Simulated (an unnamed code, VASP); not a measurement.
**HgH in VASP and in the unnamed code**

File INCAR:

```
SYSTEM = HgH
PREC = Accurate ; ENCUT = 520
EDIFF = 1E-6 ; ISMEAR = 0
SIGMA = 0.1516 ; LREAL = .FALSE.
LASPH = .TRUE. ; NELM = 60
ALGO = Normal ; ISIF = 2
LWAVE = .FALSE. ; LCHARG = .TRUE.
GGA = PE ; LELF = .TRUE.
LVHAR = .TRUE. ; NBANDS = 14
```

Contents of KPOINTS:

```
regular mesh
0
G
  6 6 6
  0 0 0
```

POSCAR

```
HgH
1.0
    3.1143500000      0.0000000000      0.0000000000
    0.0000000000      3.1143500000      0.0000000000
    0.0000000000      0.0000000000      3.1143500000
H Hg
1 1
Direct
    0.5000000000      0.5000000000      0.5000000000
    0.0000000000      0.0000000000      0.0000000000
```

Input for the unnamed code:

```yaml
crystal:
  lattice:
    - [3.11435, 0.0, 0.0]
    - [0.0, 3.11435, 0.0]
    - [0.0, 0.0, 3.11435]
  atoms:
    - { symbol: H, position: [0.5, 0.5, 0.5] }
    - { symbol: Hg, position: [0.0, 0.0, 0.0] }
  symmetry: { tolerance: 0.0003 }
kpoints:
  mp_grid: { grid: [6, 6, 6], shift: [0, 0, 0] }
magnetization:
  spin_polarized: false
scf:
  occupations: { method: gaussian, width: 0.1516 }
  algorithm: density_mixing
  mixing: { algorithm: anderson, beta: 0.05 }
hamiltonian:
  pseudopotentials: { kind: paw }
  xc: pbe
basis:
  ecutwfc: 420
output:
  forces: true
  stress: true
  eigenvalues: true
```

The cell was built by a generator and needn't be a form met in nature.

Alike in both runs: task single point; functional PBE; k mesh 6 × 6 × 6; occupations gaussian, width 0.1516 eV; no spin polarisation.

```csv
,VASP,unnamed code
version,VASP 6.6.1,unnamed code
potentials or method,"VASP PAW PBE potentials, release 64 (H, Hg)",PAW plane waves
plane-wave cutoff (eV),520,420
valence electrons in the cell,13,21
```

The unnamed code gave:

```
gap on the k mesh at the Fermi level (eV) : none
pressure (GPa)                            : -2.0
```

Task: Which values does VASP return?

Result: gap on the k mesh at the Fermi level (eV): none; pressure (GPa): -1.8.

A gap of «none» marks a metal or a gap that the smearing closes. The two sets of potentials don't hold the same shells in valence.

The runs have no spin-orbit coupling, so splittings on Hg are missing.

Time and hardware:

|  | VASP | unnamed code |
| --- | --- | --- |
| wall time | not given | 1.3 s |
| run on | 1 core | 1 thread |
| processor | Intel Xeon 6975P-C (Granite Rapids) | AMD EPYC 7R43 (Zen 3) |
| launch command | `mpirun -np 1 vasp_std > vasp.out` | `dft run input.yaml --threads 1 --pin off --max-ram 2560MiB --backend cpu --events-out ev --progress --plain --runs-dir out` |

Each run was timed once on a shared host, so it is rough. A run may also have computed things that aren't shown. The unnamed code was a development build. These times show the scale of the cost.
